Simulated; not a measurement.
## Field gradients at the nuclei in Mo₃S₄

The cell is a COD entry, its atoms then relaxed with PBE in this cell.

```
Mo S
1.0
     4.60000    2.65581    3.62667
    -4.60000    2.65581    3.62667
     0.00000   -5.31162    3.62667
Mo S
6 8
Direct
  0.21195 0.40548 0.55092
  0.55092 0.21195 0.40548
  0.40548 0.55092 0.21195
  0.78805 0.59452 0.44908
  0.44908 0.78805 0.59452
  0.59452 0.44908 0.78805
  0.21936 0.21936 0.21936
  0.78064 0.78064 0.78064
  0.38722 0.13177 0.73567
  0.73567 0.38722 0.13177
  0.13177 0.73567 0.38722
  0.61278 0.86823 0.26433
  0.26433 0.61278 0.86823
  0.86823 0.26433 0.61278
```

Atom numbers follow the list; atoms alike are taken as one site, whose name carries the number of the first.

All values are calculated (DFT, PBE, plane waves and PAW, with spin–orbit coupling, 420 eV cutoff, Γ-centred 6×6×6 k-points, Fermi–Dirac smearing 0.05 eV), not measured.

Conventions: |V_zz| ≥ |V_yy| ≥ |V_xx|, η = (V_xx − V_yy)/V_zz, C_Q = eQV_zz/h. Directions are in the Cartesian axes of the cell vectors above, for the atom listed; none is given where the gradient is under 0.02 or η is above 0.95.

| site | first atom | first shell | V_zz (10²¹ V/m²) | η | direction of V_zz (x, y, z) |
| --- | --- | --- | --- | --- | --- |
| Mo | 1 | 5 S at 2.42–2.45 Å; also 2 Mo at 2.71 Å | 2.38 | 0.60 | 0.80 -0.59 -0.12 |
| S7 | 7 | 3 Mo at 2.42 Å | -1.19 | 0.00 | 0.00 0.00 1.00 |
| S9 | 9 | 4 Mo at 2.42–2.45 Å | -4.26 | 0.88 | 0.42 0.04 0.91 |

An axis of threefold or higher order runs through S7, so V_zz lies along it and η is zero.

The run finds no gap above 0.1 eV (a metal, or nearly one), so the gradients can move by 10 % or more with the k-mesh.

Cost: the run behind this (14 atoms in its input) took 3.4 min (wall time) on 4 threads of Intel Xeon Platinum 8259CL (Skylake/Cascade Lake), with a peak memory of 3.9 GiB. Command: `dft run input.yaml --threads 4 --pin off --max-ram 8192MiB --backend cpu --events-out ev --progress --plain --runs-dir out`. The host was shared with other jobs. The program was a development build.
